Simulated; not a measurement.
Input and output of a single-point calculation on PtSSe as a Janus 1T monolayer (PBE0). The cell was relaxed beforehand with r2SCAN.

Input file:
```yaml
crystal:
  lattice:
    - [3.61956372, 0.0, 0.0]
    - [-1.80978186, 3.1346341321, 0.0]
    - [0.0, 0.0, 29.8735123864]
  atoms:
    - { symbol: Pt, position: [0.0, 0.0, 0.3026626539] }
    - { symbol: S, position: [0.3333333333, 0.6666666667, 0.343450373] }
    - { symbol: Se, position: [0.6666666667, 0.3333333333, 0.2576976684] }
  periodic: [true, true, false]
kpoints:
  mp_grid: { grid: [6, 6, 1] }
  band_path:
    path:
      - [0.0, 0.0, 0.0]
      - [0.5, 0.0, 0.0]
      - [0.3333333333, 0.3333333333, 0.0]
      - [0.135417, 0.135417, 0.0]
      - [0.0, 0.234375, 0.0]
      - [0.2, 0.0, 0.0]
    npoints: 1
hamiltonian:
  xc: pbe0
scf:
  occupations: { method: fixed }
  n_extra_bands: 4
output:
  forces: true
  stress: true
  eigenvalues: true
```

Q: What wall time did it need on 1 × NVIDIA H100 80GB HBM3 with 2 threads of AMD EPYC 7R13 Processor (Zen 3), on a shared host, load about 2.4 per core, and what peak of host memory did it reach?

A: About 25 s, with a peak of 3.6 GiB.

Q: What does the program print?

A: Abridged output:
```
Pseudopotential: Pt, paw, valence charge 18, recommended cutoff 420 eV (normal)
Pseudopotential: S, paw, valence charge 6, recommended cutoff 420 eV (normal)
Pseudopotential: Se, paw, valence charge 16, recommended cutoff 420 eV (normal)
Functional definition: PBE0
Crystal: 3 atoms, lattice volume = 338.945 Å³
Basis set: ecut = 420 eV, 6567 PW (Γ)
Bands: 24, of which v1, the nominal top of the filled ones, is band 20 counted from 1 (19 counted from 0)
Symmetry: 6 space group operations
Space group: P3m1 (ITA 156)
k-points: 7 of 36 (time reversal used)
[warm-up without exact exchange]
SCF 1 stopped early in 6 iterations: F = -18895.246209 eV  dr2 = 2.78e-5
[exact exchange on]
Exchange kernel: α = 0.2500, full range, Wigner–Seitz truncation, v(0) = 17949.2734 eV·Å³, q-mesh 6×6×1
preconditioner: auto → none  [insulator: Δε(μ)=3.123 eV  ℏωp=9.5 eV]
SCF 2 stopped early in 9 iterations: F = -18896.830668 eV  dr2 = 2.47e-6
hybrid outer 1: dexx = +2.835e-2 eV, tail = 1.41e-4 eV
SCF 3 converged in 7 iterations: F = -18896.831022 eV  dr2 = 4.40e-10
hybrid outer 2: dexx = +2.089e-6 eV, tail = 8.31e-8 eV, Δε = 2.36e-3 eV, ΔF = 1.08e-2 eV/Å
SCF 4 converged in 5 iterations: F = -18896.831022 eV  dr2 = 1.00e-10
hybrid outer 3: dexx = +4.661e-9 eV, tail = 2.83e-10 eV, Δε = 1.53e-4 eV, ΔF = 3.43e-4 eV/Å
Free energy (F): -18896.831022 eV
Fermi energy:    -6.939532 eV
--- Forces (eV/Å), atoms counted from 1 ---
  atom   1  Pt      0.00000      0.00000    -0.01949
  atom   2  S       0.00000      0.00000    -0.27004
  atom   3  Se      0.00000      0.00000      0.28954
--- 2D stress c σ (N/m, compression-positive) ---
       -1.157929       0.000000       0.000000
        0.000000      -1.157929       0.000000
        0.000000       0.000000       0.000000
  P = ½ c Tr σ = -1.1579 N/m
```
The trailing digits, and the zero of the energies, depend on the potentials and thresholds.

The file bands.tsv (bands near the Fermi energy, numbered from 0, rounded):
```tsv
# k_distance	band_15	band_16	band_17	band_18	band_19	band_20	band_21	band_22	band_23
# fermi_ev = -6.939532
# [0, 0, 0] at k_distance = 0.000000
# [0.5, 0, 0] at k_distance = 1.002220
# [0.3333333333, 0.3333333333, 0] at k_distance = 1.580852
# [0.135417, 0.135417, 0] at k_distance = 2.267976
# [0, 0.234375, 0] at k_distance = 2.511248
# [0.2, 0, 0] at k_distance = 2.950658
# levels_relative_to = fermi_ev
0.000	-3.679	-1.598	-0.618	0.000	0.000	4.654	4.654	6.208	6.955
1.002	-3.102	-2.916	-2.391	-2.023	-1.536	4.210	4.426	6.796	8.138
1.581	-3.870	-3.433	-2.428	-1.405	-1.161	3.185	3.738	8.308	10.098
2.268	-4.141	-2.679	-0.659	-0.493	-0.022	3.263	3.671	7.184	7.961
2.511	-3.940	-2.621	-0.691	-0.358	-0.166	2.938	4.229	7.147	7.786
2.951	-3.918	-2.482	-0.530	-0.209	-0.092	3.020	4.260	6.941	7.699
```
In order the rows are Γ, M, K, K–Γ (0.59), Γ–M (0.47), Γ–M (0.40).

PBE0 gives an indirect gap of 2.94 eV, from Γ to Γ–M (0.47 of the way from Γ); the least direct gap is 3.10 eV at Γ–M (0.47 of the way from Γ). The gap is the least over the mesh and the extra points. With the atoms held, the mean in-plane stress is -1.2 N/m (compression positive). The stress of a hybrid is loosely converged here. The largest force is 0.29 eV/Å.

The cell comes from a prototype generator: it can be a known phase or a hypothetical one. Spin polarisation is off.

No spin-orbit coupling is included; it can move band edges with weight on the heavy atoms by tenths of an eV.

The meshes of the hybrids are coarse, so their gaps aren't converged to the digits shown.
